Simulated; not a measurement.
# Structure search for Be2CdTe3

These are results of DFT PBE, scalar-relativistic, plane waves, PAW, not measurements. All cells share a 420 eV cutoff and Γ-centred k meshes spaced at most about 0.3 Å⁻¹ (about 0.25 or finer for metals, 2π included). No spin polarisation.

Formation energies are uncorrected and refer to the elements' standard structures at the same level.

All energies are static (0 K, no zero-point motion). Larger cells and other orderings weren't all tried, so the list isn't exhaustive. Weakly bound directions are ill-defined at this level, which has no dispersion term (Cmmm), and this can change margins and order among such cells. These runs have no spin–orbit coupling, which can matter for Te. Kohn–Sham gaps at this level usually fall short of measured ones. The missing spin–orbit coupling can work the other way here. The reference form of Te is held partly by dispersion forces, which this level lacks.

Invented guesses were relaxed alike, and ends that match in structure were merged. ΔE counts from the first row. Coordination counts Te atoms around Be and Cd (those within 1.25 times the shortest such distance or 1.15 times the sum of covalent radii, 1.27 where that leaves under three; a plus sign parts nearer from farther groups; the shortest distance is added where it exceeds 1.18 times the sum of covalent radii). The ends were matched against large subsets of the Crystallography Open Database and the Materials Project, so a missing match doesn't prove that a structure is unreported.

| # | reached from | type and space group | atoms | Å³/atom | coordination | ΔE (meV/atom) | gap on mesh (eV) | in databases |
| --- | --- | --- | --- | --- | --- | --- | --- | --- |
| 1 | a cell proposed by chemical analogy | Cmc2_1 (No. 36) | 12 | 26.4 | Be 4, Cd 4 | 0 | 1.95 | no match |
| 2 | a cell proposed by chemical analogy | Imm2 (No. 44) | 6 | 26.5 | Be 4, Cd 4 | 10 | 1.76 | no match |
| 3 | a cell proposed by chemical analogy | I-4m2 (No. 119) | 6 | 26.7 | Be 4, Cd 4 | 30 | 1.81 | no match |
| 4 | a cell proposed by chemical analogy | P3m1 (No. 156) | 6 | 26.8 | Be 4, Cd 4 | 64 | 1.52 | no match |
| 5 | TlAg3Te2 type (Cmmm) | Cmmm (No. 65) | 6 | 32.5 | Be 2, Cd 4 | 646 | 0.00 | no match |
| 6 | YbCo3B2 type (P6/mmm) | P6/mmm (No. 191) | 6 | 25.4 | Be 6, Cd 12 from 4.0 Å | 747 | 0.00 | no match |
| 7 | Hf2Al3Au type (R-3m) | R-3m (No. 166) | 6 | 29.0 | Be 3 from 3.0 Å, Cd 6 | 991 | 0.00 | no match |
| 8 | random cell | P6/mmm (No. 191) | 6 | 23.7 | Be 2 from 2.8 Å, Cd 2 | 1082 | 0.00 | no match |
| 9 | Eu2CuSi3 type (P-6m2) | P-6m2 (No. 187) | 6 | 24.9 | Be 6+3 from 3.2 Å, Cd 5 | 1116 | 0.00 | no match |

The lowest: Space group Cmc2_1 (No. 36), orthorhombic, a = 12.614 Å, b = 7.297 Å, c = 6.893 Å. Be is surrounded by 4 Te at 2.46–2.48 Å; Cd has 4 Te at 2.84–2.85 Å; Te on a site of symmetry 1 has 3 Be at 2.46–2.48 Å and 1 Cd at 2.85 Å; around Te on a site of symmetry m lie 2 Be at 2.46 Å and 2 Cd at 2.84–2.85 Å. Its energy over the elements is −0.371 eV/atom. Whether it is stable depends on the other phases of the system, which aren't compared here. An observed structure of this formula, if there is one, may be missing.

```yaml
crystal:
  lattice:
    - [6.30712, -3.64833, 0.00000]
    - [6.30712, 3.64833, 0.00000]
    - [0.00000, 0.00000, 6.89270]
  atoms:
    - { symbol: Be, position: [0.48718, 0.16876, 0.49964] }
    - { symbol: Be, position: [0.16876, 0.48718, 0.99964] }
    - { symbol: Be, position: [0.51282, 0.83124, 0.99964] }
    - { symbol: Be, position: [0.83124, 0.51282, 0.49964] }
    - { symbol: Cd, position: [0.82554, 0.17446, 0.00017] }
    - { symbol: Cd, position: [0.17446, 0.82554, 0.50018] }
    - { symbol: Te, position: [0.46318, 0.16372, 0.14029] }
    - { symbol: Te, position: [0.83628, 0.53682, 0.14029] }
    - { symbol: Te, position: [0.20716, 0.79284, 0.08997] }
    - { symbol: Te, position: [0.16372, 0.46318, 0.64029] }
    - { symbol: Te, position: [0.53682, 0.83628, 0.64029] }
    - { symbol: Te, position: [0.79284, 0.20716, 0.58996] }
```

The second: Space group Imm2 (No. 44), orthorhombic, a = 4.170 Å, b = 12.617 Å, c = 6.046 Å. Be has 4 Te at 2.45–2.50 Å; Cd has 4 Te at 2.82–2.84 Å; Te on a site of symmetry m has 3 Be at 2.46–2.50 Å and 1 Cd at 2.84 Å; around Te on a site of symmetry mm2 lie 2 Be at 2.45 Å and 2 Cd at 2.82 Å. Counting Te atoms around Be and Cd, the first and the second both have Be 4, Cd 4. Cells relaxed within their symmetry can be saddle points. Some types were kept out of the candidates beforehand, so the set may lack a known form.
